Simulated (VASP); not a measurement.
Input of a VASP 6.6.1 run:

File INCAR:

```
PREC = Accurate ; ENCUT = 520
EDIFF = 1E-6 ; ISMEAR = 1
SIGMA = 0.1 ; LREAL = F
LASPH = T ; NELM = 120
ALGO = Fast ; ISIF = 3
LWAVE = F ; LCHARG = F
GGA = PE ; IBRION = 2
NSW = 90 ; EDIFFG = -0.01
LATTICE_CONSTRAINTS = .FALSE. .FALSE. .TRUE. ; KPAR = 2
```

File KPOINTS:

```
regular mesh
0
Gamma
  16 16 8
```

File POSCAR:

```
Sc
1.0
    3.3185146300      0.0000000000      0.0000000000
   -1.6592573100      2.8739180000      0.0000000000
    0.0000000000      0.0000000000     10.3310333100
Sc
4
Direct
    0.0000000000      0.0000000000      0.0000000000
    0.3333330000      0.6666670000      0.2500000000
    0.6666670000      0.3333330000      0.5000000000
    0.3333330000      0.6666670000      0.7500000000
```

Potentials or basis: VASP PAW PBE potentials, release 64 (Sc_sv).

Run with:

```bash
$ cat potpaw_PBE.64/Sc_sv/POTCAR > POTCAR
$ mpirun -np 2 vasp_std > vasp.out
```

(1) What does it give for the relaxed cell?

(2) Estimate the relaxed volume.

(3) What does it give for the space group after relaxing (to 0.05 Å)?

(4) What does it give for the band gap on the k mesh?

Answers

(1) a = 3.319 Å, b = 3.319 Å, c = 10.441 Å, α = 90.00°, β = 90.00°, γ = 120.00°.

(2) 24.89 Å³/atom.

(3) P6_3/mmc (No. 194).

(4) none (metal or under the smearing width).

The PBE cell relaxation behind this (4 atoms in its input) needed 7.6 min of wall time on 2 MPI ranks of AMD EPYC 9R45 (Zen 5). The host was shared with other jobs.
